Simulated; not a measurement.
# ScSi (P1): convergence with xc grid

Aim: find how far xc grid must go before the results for ScSi settle, at r2SCAN. This setting moves, with any that are tied to it; all else stays.

All numbers are computed with an electronic-structure code; they aren't measurements. Logs are shortened: lines on timing, memory, paths and dates and some standing lists are left out, and cuts for length are marked.

## (1) The cell of the first run

The typed cell holds 2 atoms: a = 4.270 Å, b = 4.270 Å, c = 4.270 Å, α = 48.05°, β = 48.05°, γ = 48.05°.

The cell was built by a generator and needn't be a form met in nature.

The cell isn't the ideal one: atoms moved at random, drawn with an rms of 0.05 Å.

## (2) With xc grid 1

input.yaml reads:

```yaml
crystal:
  lattice:
    - [1.73831156, 1.00361465, 3.76842455]
    - [-1.73831156, 1.00361465, 3.76842455]
    - [0.0, -2.00722929, 3.76842455]
  atoms:
    - { symbol: Sc, position: [0.493363, 0.504451, 0.488885] }
    - { symbol: Si, position: [-0.022717, 0.009807, 0.014952] }
hamiltonian:
  xc: r2scan
  pseudopotentials: { kind: paw }
kpoints:
  mp_grid: { grid: [7, 7, 7] }
scf:
  occupations: { method: cold, width: 0.1 }
output:
  forces: true
  stress: true
  eigenvalues: true
basis:
  xc_grid: 1
```

Potentials or basis: built-in PAW.

The run is started by

```
dft run input.yaml --threads 2 --pin off --max-ram 5632MiB --backend cpu --events-out ev --progress --plain --runs-dir out
```

It took 7.8 s on 2 threads of Arm Neoverse V2, shared host; peak memory 0.42 GiB.

What came out:

```yaml
Free_energy: -2780.5404 eV
Pressure: 0.1 GPa
Largest_force: 0.659 eV/Å
Band_gap_on_the_k_mesh: none (metal or under the smearing width)
```

## (3) With xc grid 2

Changes to input.yaml since step 2:

```diff
@@ -20,2 +20,2 @@
 basis:
-  xc_grid: 1
+  xc_grid: 2
```

Potentials or basis: built-in PAW.

The run is started by

```
dft run input.yaml --threads 2 --pin off --max-ram 5632MiB --backend cpu --events-out ev --progress --plain --runs-dir out
```

Run time: 8 s. Hardware: 2 threads of Arm Neoverse V2, shared host; peak memory 0.44 GiB.

Results:

| Quantity | Value |
| --- | --- |
| Free energy | -2780.5406 eV |
| Pressure | 0.1 GPa |
| Largest force | 0.657 eV/Å |
| Band gap on the k mesh | none (metal or under the smearing width) |

## (4) With xc grid 3

Changes to input.yaml since step 3:

```diff
@@ -20,2 +20,2 @@
 basis:
-  xc_grid: 2
+  xc_grid: 3
```

The run is started by

```
dft run input.yaml --threads 2 --pin off --max-ram 5632MiB --backend cpu --events-out ev --progress --plain --runs-dir out
```

Run time: 8.3 s. Hardware: 2 threads of Arm Neoverse V2, shared host; peak memory 0.48 GiB.

Results (log left out):

```
Free energy            : -2780.5406 eV
Pressure               : 0.1 GPa
Largest force          : 0.657 eV/Å
Band gap on the k mesh : none (metal or under the smearing width)
```

## (5) With xc grid 4

Changes to input.yaml since step 4:

```diff
@@ -20,2 +20,2 @@
 basis:
-  xc_grid: 3
+  xc_grid: 4
```

The run is started by

```
dft run input.yaml --threads 2 --pin off --max-ram 5632MiB --backend cpu --events-out ev --progress --plain --runs-dir out
```

Run time: 9 s. Hardware: 2 threads of Arm Neoverse V2, shared host; peak memory 0.56 GiB.

Results (log left out):

| Quantity | Value |
| --- | --- |
| Free energy | -2780.5406 eV |
| Pressure | 0.1 GPa |
| Largest force | 0.657 eV/Å |
| Band gap on the k mesh | none (metal or under the smearing width) |

## (6) With xc grid 5

Changes to input.yaml since step 5:

```diff
@@ -20,2 +20,2 @@
 basis:
-  xc_grid: 4
+  xc_grid: 5
```

Potentials or basis: built-in PAW.

The run is started by

```
dft run input.yaml --threads 2 --pin off --max-ram 5632MiB --backend cpu --events-out ev --progress --plain --runs-dir out
```

The program printed:

```text
Warning: RAYON_NUM_THREADS=2 ignored (pool sized by the plan → 2); use --threads N
Engine: dft, aarch64-unknown-linux-gnu
Pseudopotentials: kind: paw
Pseudopotential: Sc, paw, valence charge 11, recommended cutoff 500 eV (meta_gga), Sc.paw
Pseudopotential: Si, paw, valence charge 4, recommended cutoff 500 eV (meta_gga), Si.paw
Functional definition: r2SCAN
  parameter k0 = 0.174
  parameter k1 = 0.065
  parameter a1 = 4.9479
  exchange = r2scan_x(k0 = k0, k1 = k1, a1 = a1)
  correlation = r2scan_c
Crystal: 2 atoms, lattice volume = 39.446 Å³
Basis set: ecut = 500 eV, 1003 PW (Γ), exchange–correlation on 160×160×160 points (125 copies of the dense FFT grid, shifted against one another)
Bands: 12, of which v1, the nominal top of the filled ones, is band 8 counted from 1 (7 counted from 0)
Symmetry: 1 space group operations
Space group: P1 (ITA 1), of the structure as read, at distance tolerance 3.4e-5 Å
k-points: 172 of 343 (time reversal used)
Non-local potential: Sc, projectors of the file, l = 0: 3, l = 1: 2, l = 2: 3, l = 3: 1
Non-local potential: Si, projectors of the file, l = 0: 2, l = 1: 2, l = 2: 2
PAW form: soft (Blöchl's): semilocal exchange-correlation on the pseudo side does not see the compensation charge
PAW frozen core: Sc, regenerated for the run's functional (the file was generated under x = pbe(κ = 0.804, μ = 0.2195149727645171), c = pbe(β = 0.06672455060314922))
PAW frozen core: Si, regenerated for the run's functional (the file was generated under x = pbe(κ = 0.804, μ = 0.2195149727645171), c = pbe(β = 0.06672455060314922))
PAW one-centre angular grid: Sc, 590 points (default); XC on 160 Gauss nodes
PAW one-centre angular grid: Si, 302 points (default); XC on 160 Gauss nodes
Initial density: superposition of atomic densities (neutral atoms: chi_scale 0, normalization atom), corrected by the library's trained network
Initial wavefunctions: pseudopotential atomic-orbital guess
Functional: x = r2scan, c = r2scan; τ floored in thin density (d = 2e-4 eV/Å³)
SCF iter   1: F=—  HF=-2780.511682 eV  |F-HF|=—  |Δ(HF+E_count)|=         —  Δρ=1.08e-2  dr2=5.47e-2  dr2_τ=7.77e-3  ethr=1.77e-3  ⟨swp⟩=5.0  Hψ=12410  notcnv=0
preconditioner: auto → none  [metal: Δε(μ)=0.031 eV  Ē_g=6.471 eV  σ=0.100 eV  W_gap=0.22  n_scr=8 (ndim 8)  ℏωp=15.6 eV  f_vac=0.000  D(μ)=1.04/eV (n_scr^D=8)  sad-step TF]
SCF iter   2: F=—  HF=-2780.541001 eV  |F-HF|=—  |Δ(HF+E_count)|=   2.93e-2  S|Δr|=    0.00e0  Δρ=4.36e-3  dr2=8.90e-3  dr2_τ=3.71e-4  ethr=3.65e-4  ⟨swp⟩=3.0  Hψ=5271  notcnv=0  defer=24
SCF iter   3: F=—  HF=-2780.540472 eV  |F-HF|=—  |Δ(HF+E_count)|=   5.29e-4  S|Δr|=    0.00e0  Δρ=1.07e-3  dr2=3.98e-4  dr2_τ=4.29e-5  ethr=5.93e-5  ⟨swp⟩=2.8  Hψ=3770  notcnv=0  defer=24
SCF iter   4: F=—  HF=-2780.540635 eV  |F-HF|=—  |Δ(HF+E_count)|=   1.63e-4  S|Δr|=    0.00e0  Δρ=4.95e-4  dr2=1.93e-4  dr2_τ=1.89e-6  ethr=2.65e-6  ⟨swp⟩=2.1  Hψ=2739  notcnv=0  defer=24
SCF iter   5: F=—  HF=-2780.540622 eV  |F-HF|=—  |Δ(HF+E_count)|=   1.36e-5  S|Δr|=    0.00e0  Δρ=1.59e-4  dr2=1.36e-5  dr2_τ=1.45e-7  ethr=1.29e-6  ⟨swp⟩=2.0  Hψ=2436  notcnv=0  defer=24
SCF iter   6: F=—  HF=-2780.540628 eV  |F-HF|=—  |Δ(HF+E_count)|=   6.50e-6  S|Δr|=    0.00e0  Δρ=2.10e-5  dr2=2.47e-7  dr2_τ=6.08e-9  ethr=9.10e-8  ⟨swp⟩=2.0  Hψ=2653  notcnv=0  defer=24
SCF iter   7: F=-2780.540628 eV  HF=-2780.540628 eV  |F-HF|=9.12e-9  |Δ(HF+E_count)|=   1.05e-7  S|Δr|=    0.00e0  Δρ=5.79e-6  dr2=1.87e-8  dr2_τ=6.06e-10  ethr=6.67e-10  ⟨swp⟩=5.9  Hψ=9706  notcnv=0
SCF 1 converged in 7 iterations: F = -2780.540628 eV  dr2 = 1.87e-8
SCF converged after 7 iterations
Stability not checked: this state was not tested for a lower state beside it, because cold or Methfessel-Paxton smearing, or corrected tetrahedra, fill the levels in a way that the test cannot read (fill_not_monotonic; see scf.lower_state_search)
Free energy (F): -2780.540628 eV
Harris-Foulkes:  -2780.540628 eV  (|F-HF|=9.12e-9)
Internal energy: -2780.538757 eV  (E = F + TS)
E sigma→0 (E₀):  -2780.540005 eV
Entropy (-TS):   -0.001872 eV (-0.936 meV/atom)
Fermi energy:    9.325341 eV
--- Per-component energies (eV) ---
  E_band       = -164.398987
  E_kinetic    = 301.543606
  E_local      = -910.388341  (includes V_loc(G=0)·N_el)
  E_nonlocal   = 106.572157
  E_hartree    = 321.281281
  E_xc         = -152.446718
  E_vxc        = -192.383776  (∫ρ·V_xc dr)
  E_paw        = -1483.204732  (= ΣΔE_a)
  E_vpaw       = -123.611999  (= ΣTr[D̂ρ^β])
  E_aug_tail   = 0.000010  (compensation charges beyond the density's cutoff)
  E_vtau       = 11.307497  (kinetic-family band-sum trace: ∫τ·v_τ [+ j·A + Jᵃ·Aᵃ] dr)
  E_ewald      = -963.581095
  E_core_change = -0.314925  (= ΣΔE_core)
  E_smearing   = -0.001872  (= −TS)
  E_closure    = 0.000000  (closes the sum)
  Σ components = -2780.540628   (vs F -2780.540628, Δ=0.00e0)
--- Forces (eV/Å), atoms counted from 1 ---
  atom   1  Sc    -0.19102002    -0.31539739     0.54335298
  atom   2  Si     0.19102439     0.31540482    -0.54338957
  max |Σ_I F_I| component: 3.66e-5 eV/Å
--- Stress (GPa, compression-positive) ---
        0.944875       0.123282      -0.308131
        0.123282       0.406548      -0.118566
       -0.308131      -0.118566      -0.939594
  P = ⅓ Tr σ = 0.1373 GPa (1.373 kbar)
--- Band table (eV; the first three rows and the last of 172) ---
  k-point 0: bands = ["-42.2006", "-19.8783", "-19.7667", "-19.7654", "-0.8052", "8.8782", "9.4083", "10.7969", "10.8226", "11.3515", "11.3917", "13.3972"]
  k-point 1: bands = ["-42.1968", "-19.8752", "-19.8014", "-19.7742", "-0.4348", "8.3730", "9.4213", "10.2291", "10.5256", "11.1857", "11.5656", "13.1882"]
  k-point 2: bands = ["-42.1884", "-19.8848", "-19.8642", "-19.7916", "0.6187", "7.4442", "7.6619", "9.5700", "10.4408", "11.7163", "11.9679", "14.3605"]
  k-point 171: bands = ["-42.1813", "-19.9455", "-19.8665", "-19.8053", "2.2632", "5.1941", "6.9049", "9.1168", "10.9153", "12.6700", "12.8577", "13.6883"]
```

Wall time 10 s (2 threads of Arm Neoverse V2, shared host); peak memory 0.68 GiB.

What came out:

| Quantity | Value |
| --- | --- |
| Free energy | -2780.5406 eV |
| Pressure | 0.1 GPa |
| Largest force | 0.657 eV/Å |
| Band gap on the k mesh | none (metal or under the smearing width) |

## (7) Result

```csv
xc grid,"energy less the tightest run, at zero smearing (meV/atom)",largest force (eV/Å),SCF cycles,CPU time (s),peak memory (GiB)
1,0.10,0.659,7,15,0.42
2,-0.01,0.657,7,16,0.44
3,0.00,0.657,7,16,0.48
4,0.00,0.657,7,18,0.56
5,0.00,0.657,7,20,0.68
```

Against the tightest run, the energy stays within 1 meV/atom from 1 on; the largest force stays within 0.005 eV/Å from 1 on. The tightest run that finished is the yardstick and may itself not be fully converged.

Caveats: the PAW data sets come from PBE, with cores solved anew for the run's functional, which leaves a small shift of forces and pressure.
